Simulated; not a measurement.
Computed with DFT PBE, scalar-relativistic, plane waves, PAW. All cells share a 420 eV cutoff and Γ-centred k meshes spaced about 0.3 Å⁻¹ or finer (0.25 for metals, 2π included). No spin polarisation.

These relaxed cells of Zn3CdSe4 both derive from the wurtzite structure, more or less distorted, and differ in how Zn and Cd are arranged on its sites.

Cell 1.

Space group P3m1 (No. 156). a = 4.120 Å, b = 4.120 Å, c = 13.624 Å, α = 90.00°, β = 90.00°, γ = 120.00°
| atom | site | symmetry | x | y | z |
| --- | --- | --- | --- | --- | --- |
| Zn | 1c | 3m. | 0.6667 | 0.3333 | 0.2578 |
| Zn | 1c | 3m. | 0.6667 | 0.3333 | 0.7404 |
| Zn | 1a | 3m. | 0.0000 | 0.0000 | 0.4988 |
| Cd | 1a | 3m. | 0.0000 | 0.0000 | 0.9952 |
| Se | 1c | 3m. | 0.6667 | 0.3333 | 0.0760 |
| Se | 1c | 3m. | 0.6667 | 0.3333 | 0.5579 |
| Se | 1a | 3m. | 0.0000 | 0.0000 | 0.3163 |
| Se | 1a | 3m. | 0.0000 | 0.0000 | 0.7995 |

Cell 2.

Space group Pmn2_1 (No. 31). a = 8.258 Å, b = 7.147 Å, c = 6.773 Å, α = 90.00°, β = 90.00°, γ = 90.00°
```
atom  site  symmetry       x       y       z
  Zn    4b         1  0.7510  0.6643  0.5008
  Zn    2a       m.. 0.0000  0.1727  0.5020
  Cd    2a       m.. 0.5000  0.1645  0.5027
  Se    4b         1  0.2381  0.3408  0.3682
  Se    2a       m.. 0.0000  0.8382  0.3980
  Se    2a       m.. 0.5000  0.8130  0.3693
```

Question: Which ordering is lower in energy, and by how much?

Answer: Cell 2 (Pmn2_1) is lower; cell 1 (P3m1) lies 13 meV/atom higher. Cell 2, 25.0 Å³/atom, gap 0.96 eV on its mesh: around Zn on a site of symmetry 1 lie 4 Se at 2.48–2.50 Å; around Zn on a site of symmetry m lie 4 Se at 2.48–2.49 Å; Cd is surrounded by 4 Se at 2.66–2.68 Å; Se on a site of symmetry 1 is surrounded by 3 Zn at 2.48–2.49 Å and 1 Cd at 2.66 Å; 2 more sites not described. Cell 1, 25.0 Å³/atom, gap 0.78 eV on its mesh: Zn on its first site is surrounded by 4 Se at 2.48–2.51 Å; Zn on its second site is surrounded by 4 Se at 2.49–2.51 Å; around Cd lie 4 Se at 2.62–2.67 Å; Se on its first site has 1 Zn at 2.48 Å and 3 Cd at 2.62 Å; 4 more sites not described.

Kohn–Sham gaps at this level usually fall short of measured ones. With atoms moved at random, cell 2 came back. Cell 1 had no clear such test and can be a saddle point. Other orderings may lie lower.

Time and hardware: 3 of the runs behind this (PBE cell relaxation; inputs of 8 to 16 atoms) took 2.4 to 6.6 min of wall time each, on one thread of Intel Xeon 6975P-C (Granite Rapids). Launch command: `dft run input.yaml --threads 1 --pin off --max-ram 2560MiB --backend cpu --events-out ev --progress --plain --runs-dir out`. The hosts were shared with other jobs. The program was a development build.
